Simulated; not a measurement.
# MoW and its competing phases

Method: DFT PBE, scalar-relativistic, plane waves, PAW. All cells share a 420 eV cutoff and Γ-centred k meshes spaced at most about 0.3 Å⁻¹ (about 0.25 or finer for metals, 2π included). No spin polarisation.

Energies over the elements count from the elements' standard structures at the same level, with no fitted energy shifts.

These are static total energies at zero pressure. Spin–orbit coupling, which can matter for W, is left out.

The competitors are the elements and 1 reference phase of this chemical system (from databases or known types: MoW), relaxed at the same level; other known phases may be missing.

The candidate was reached from: Mo/W ordered on a cell of Sb.

```
CELL_PARAMETERS angstrom
1.50081 0.86649 4.20337
-1.50081 0.86649 4.20337
0.00000 -1.73299 4.20337
ATOMIC_POSITIONS crystal
Mo 0.00000 0.00000 0.00000
W 0.50000 0.50000 0.50000
```

Problem. Is it stable, and against what?

Solution. Not the lowest form: another structure of the same formula lies lower. Its formation energy is 0.391 eV/atom. The lowest competing phase at this composition is this:

| phase | space group | source | share of atoms | ΔE_f (eV/atom) |
| --- | --- | --- | --- | --- |
| MoW | Cmmm (No. 65) | Materials Project | 1.0000 | -0.002 |

The candidate lies 0.39 eV/atom above this phase. The candidate matches no cell in the subsets of the Crystallography Open Database and the Materials Project at hand. The margin is far too high for a likely synthesis. It has the CuPt (L1_1) type.
